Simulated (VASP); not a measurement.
Wanted: the native input for a VASP 6.6.1 run.

| Property | Result |
| --- | --- |
| Task | single point |
| Functional | PBE |
| Potentials or basis | VASP PAW PBE potentials, release 64 (Ba_sv, Zr_sv, S) |
| Cutoff | 520 eV |
| k mesh | 4 × 4 × 4 |
| Occupations | gaussian, width 0.05 eV |
| Spin | no spin polarisation |
| Dipole correction | no |
| Further INCAR settings | ALGO = Normal; EDIFF = 1e-06; NBANDS = 28 |

The structure of BaZrS3 lies in POSCAR:

```
BaZrS3
1.0
    5.1200000000      0.0000000000      0.0000000000
    0.0000000000      5.1200000000      0.0000000000
    0.0000000000      0.0000000000      5.1200000000
Ba Zr S
1 1 3
Direct
    0.0000000000      0.0000000000      0.0000000000
    0.5000000000      0.5000000000      0.5000000000
    0.5000000000      0.5000000000      0.0000000000
    0.5000000000      0.0000000000      0.5000000000
    0.0000000000      0.5000000000      0.5000000000
```

Measurements of this composition are mostly on another form, of space group No. 62.

One way to write it, as run:

INCAR

```
PREC = Accurate
ENCUT = 520
EDIFF = 1E-6
ISMEAR = 0
SIGMA = 0.05
LREAL = False
LASPH = True
NELM = 100
ALGO = Normal
ISIF = 2
LWAVE = False
LCHARG = False
GGA = PE
NBANDS = 28
```

KPOINTS

```
regular mesh
0
Gamma
  4 4 4
```

Potentials or basis: VASP PAW PBE potentials, release 64 (Ba_sv, Zr_sv, S).

Launch:

```console
$ cat potpaw_PBE.64/Ba_sv/POTCAR potpaw_PBE.64/Zr_sv/POTCAR potpaw_PBE.64/S/POTCAR > POTCAR
$ mpirun -np 1 vasp_std > vasp.out
```

Results of the run:

```
Pressure               : -2.8 GPa
Band gap on the k mesh : 0.54 eV, indirect (least direct gap 0.96 eV)
```

Caveat: spin-orbit coupling is left out, which moves the levels of the heavy elements.

Wall time 24 s on 1 thread of AMD EPYC 9R45 96-Core Processor (Zen 5) (shared host), peak memory 0.22 GiB.
